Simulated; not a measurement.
Runs of the program on HfC. Symmetry: Imm2, No. 44, orthorhombic system. The conventional cell has a = 2.793 Å, b = 4.994 Å, c = 3.695 Å, α = 90.00°, β = 90.00°, γ = 90.00°. Hf (site symmetry mm2) is surrounded by 2 C at 1.80 Å. C (site symmetry mm2) has 2 Hf at 1.80 Å as nearest neighbours. The cell was built by a generator and needn't be a form met in nature.

| task | level | spin | cell | k mesh | points for each segment of the path | gap on the mesh (eV) | pressure (GPa) | relaxed volume (Å³/atom) | largest force (eV/Å) |
| --- | --- | --- | --- | --- | --- | --- | --- | --- | --- |
| single point | PBE0 | SOC, no magnetisation | as given | 5 × 5 × 5 | - | 2.20 | 65.0 | - | 11.55 |
| relaxation of cell and atoms | HSEsol | off | relaxed | 6 × 6 × 6 | - | none | 0.0 | (a) | - |
| band structure | B3LYP | off | as given | 6 × 6 × 6 | 4 | 1.48 | 71.6 | - | 11.79 |
| relaxation of cell and atoms | PBEsol0 | off | relaxed | 6 × 6 × 6 | - | none | 0.0 | 12.25 | - |
| band structure | HSE06 | off | as given | 6 × 6 × 6 | 4 | 1.12 | 66.1 | - | 11.90 |

Alike in all rows: potentials or basis built-in PAW; cutoff (eV) 420; smearing fermi-dirac 0.05 eV; the mesh is coarse, so values aren't converged.

**Question.** Estimate the missing entries.

**Answer.** (a) 12.26.

Caveats: all runs use coarse meshes; the PAW data sets come from PBE, with cores solved anew for the run's functional, which leaves a small shift of forces and pressure; the pressure on the cell as given is tens of GPa (some runs); forces of over 1 eV/Å show positions far from the minimum, so gaps and moduli don't describe the material at rest (some runs); the thresholds are loose for stress (some runs); the plane-wave basis is chosen anew once the cell has moved, so the energies of steps on either side of that aren't comparable (some runs); spin-orbit coupling is left out, which moves the levels of the heavy elements (some runs); odd divisions of the mesh miss points on the zone boundary, where band edges often lie, so the gap on the mesh can be too wide (some runs).

A k mesh can miss the band edges, and rows without SOC leave out spin-orbit coupling on Hf.

A gap of «none» marks a metal or a gap under the smearing width.

Wall times with 2 atoms in the input: B3LYP band structure, 55 s on one NVIDIA H100 GPU, with 2 threads; HSE06 band structure, 75 s on one NVIDIA H100 GPU, with 2 threads; HSEsol cell relaxation, 3 min on one NVIDIA H100 GPU, with 2 threads; PBEsol0 cell relaxation, 3.5 min on one NVIDIA H100 GPU, with 2 threads; PBE0 single point with spin-orbit coupling, 3.6 min on 2 threads. They ran on 2 threads of AMD EPYC 7R13 (Zen 3) or AMD EPYC 7R32 (Zen 2), plus one NVIDIA H100 GPU for 4 of the runs. This isn't a like-for-like benchmark. The hosts were shared with other jobs. The program was a development build.
